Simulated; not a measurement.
## H started in the widest void in zincblende AlP, 65 atoms, charge 0

All numbers come from an electronic-structure code (PAW, plane waves, no spin–orbit coupling) at the single k point (¼, ¼, ¼) without its symmetry partners. The atoms were relaxed with PBEsol in a fixed cell; other functionals are single points on those atoms unless said otherwise. The valence top and gap of the host come from its small cell on a dense mesh, with the band extrema sought between the mesh points, lined up by the mean potential, PBEsol gap 1.45 eV, r²SCAN gap 1.92 eV.

Relaxed structure:

```
Al P H
1.0
    10.94000    0.00000    0.00000
     0.00000   10.94000    0.00000
     0.00000    0.00000   10.94000
Al P H
32 32 1
Direct
  0.00056 0.00022 0.99978
  0.00084 0.00081 0.50018
  0.00098 0.50062 0.00043
  0.99973 0.50067 0.50005
  0.50128 0.00010 0.00037
  0.50141 0.99907 0.49994
  0.50124 0.50047 0.99917
  0.49808 0.49750 0.49699
  0.25027 0.24990 0.99896
  0.25290 0.25274 0.49779
  0.25019 0.74987 0.99996
  0.24992 0.75124 0.50027
  0.75004 0.24988 0.99978
  0.75119 0.24976 0.50040
  0.75062 0.75019 0.99941
  0.75018 0.74989 0.49995
  0.25009 0.99968 0.24916
  0.25010 0.00053 0.74917
  0.25289 0.49811 0.25202
  0.24974 0.50065 0.75040
  0.75048 0.00056 0.24901
  0.75061 0.00004 0.74982
  0.75132 0.50057 0.24926
  0.75033 0.50039 0.74909
  0.99973 0.24978 0.24948
  0.00085 0.24957 0.74979
  0.00105 0.74996 0.24949
  0.00046 0.75030 0.75010
  0.49802 0.25209 0.25224
  0.50070 0.24933 0.75079
  0.50071 0.75077 0.24942
  0.50064 0.74923 0.74940
  0.12551 0.12560 0.12478
  0.12672 0.12657 0.62386
  0.12684 0.62429 0.12604
  0.12537 0.62542 0.62484
  0.62455 0.12647 0.12601
  0.62577 0.12520 0.62484
  0.62575 0.62537 0.12486
  0.62441 0.62401 0.62340
  0.37574 0.37532 0.12301
  0.37566 0.37540 0.62730
  0.37564 0.87526 0.12456
  0.37581 0.87519 0.62530
  0.87565 0.37530 0.12444
  0.87592 0.37513 0.62528
  0.87579 0.87512 0.12463
  0.87569 0.87528 0.62476
  0.37551 0.12308 0.37525
  0.37555 0.12454 0.87526
  0.37540 0.62750 0.37502
  0.37555 0.62535 0.87502
  0.87558 0.12493 0.37496
  0.87551 0.12507 0.87489
  0.87568 0.62572 0.37484
  0.87568 0.62498 0.87491
  0.12368 0.37542 0.37482
  0.12515 0.37535 0.87499
  0.12509 0.87559 0.37490
  0.12564 0.87540 0.87481
  0.62787 0.37498 0.37475
  0.62612 0.37538 0.87464
  0.62623 0.87529 0.37446
  0.62559 0.87492 0.87464
  0.37428 0.37391 0.37673
```

Chemical potentials μ are those of reference phases of the elements at zero temperature by the same functional (the usual solids, diamond for C, grey Sn, and the molecules H2, N2, O2, F2, Cl2, Br2 and S8).

| functional | E(defect) − E(host) − Σ nμ + q·E_VBM (eV) | monopole (eV) | alignment (eV) | formation energy at E_F = VBM (eV) | moment (μB) | wall time, shared host |
| --- | --- | --- | --- | --- | --- | --- |
| PBEsol | 1.76 | 0.00 | 0.00 | 1.76 | 1.0 | 77 s on 8 threads of Platinum 8259CL (relaxation) |

Estimate the formation energy and moment that r²SCAN gives on these atoms.

2.09 eV at E_F = VBM, moment 1.0 μB.

r²SCAN one-electron levels near the gap (the ten most localised at most), from the host's valence top:

```csv
level (eV),spin,filling,atoms sharing it,element of the atom with most weight
-0.17,up,1.00,50.6,spread
-0.17,up,1.00,50.6,spread
-0.15,down,1.00,50.6,spread
-0.15,down,1.00,50.6,spread
0.80,down,0.00,6.9,H
```

All elements are taken at their own reference at once; growth conditions shift these energies, within the limits that competing phases set.

One k point and a cell of this size can leave errors of several tenths of an eV in such numbers.
